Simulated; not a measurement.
System: Hg2HO (wurtzite prototype, strained and with displaced atoms), 4 atoms in the cell.

Method: PBE with spin–orbit coupling, all-electron LAPW, point nucleus.

k-mesh 2×2×1 shifted by (0.5, 0.5, 0) steps; Fermi–Dirac smearing of 0.15 eV.

```xyz
4
Lattice="3.7103 0.0339 -0.1118 -1.8258 3.2225 0.1233 -0.1826 0.1270 5.9397" Properties=species:S:1:pos:R:3 pbc="T T T"
O     0.7537    4.7803    1.7598
H     2.5162    3.6887    5.3013
Hg    0.7613    4.7475    3.9426
Hg    2.5873    3.7532    6.7976
```

Forces on the other atoms:

```csv
atom,Fx (eV/Å),Fy (eV/Å),Fz (eV/Å)
O1,0.494,-0.453,0.091
Hg3,-0.405,0.267,1.179
```

Task: What forces (eV/Å) act on H2 and Hg4, and what is the pressure?

Result: H2: (-0.083, -0.241, -2.951); Hg4: (-0.006, 0.427, 1.681). The pressure is 5.74 GPa.

The k-mesh is coarse, so these values belong to this mesh and can lie far from the converged ones. The elements were drawn onto a prototype; most such cells aren't known phases.
